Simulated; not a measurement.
Relaxing niobium (diamond)

Method: DFT, revPBE, plane waves (420 eV) with PAW, scalar-relativistic. The PAW files were generated under PBE, with cores re-solved for the functional.

k-point mesh 9×9×9, Fermi-Dirac smearing 0.1 eV, no spin polarisation. Cell and atoms relax.

Starting structure:

```
Nb
1.0
     0.00000    2.89513    2.89513
     2.89513    0.00000    2.89513
     2.89513    2.89513    0.00000
Nb
2
Direct
  0.12500 0.12500 0.12500
  0.87500 0.87500 0.87500
```

Q: What cell does the relaxation end in?

A: Fd-3m with a = 5.954 Å; 26.38 Å³ per atom against 24.27 at the start (8.7 %).

Q: How much energy does the relaxation gain?

A: 37.0 meV per atom.

Path of the relaxation (the plane waves are chosen anew near the end, which can shift the energy a little):

| step | E − E(final) (meV/atom) | V (Å³/atom) | P (GPa) | max force (eV/Å) |
| --- | --- | --- | --- | --- |
| 0 | 37.05 | 24.266 | 6.04 | 0.000 |
| 1 | 0.47 | 26.513 | -0.34 | 0.000 |
| 2 | 0.30 | 26.381 | -0.04 | 0.000 |
| 3 | 0.00 | 26.381 | -0.04 | 0.000 |

Time and hardware: the revPBE relaxation behind this (2 atoms in its input) needed 3.1 s (wall time) on 2 threads (processor not recorded). The program was a development build.
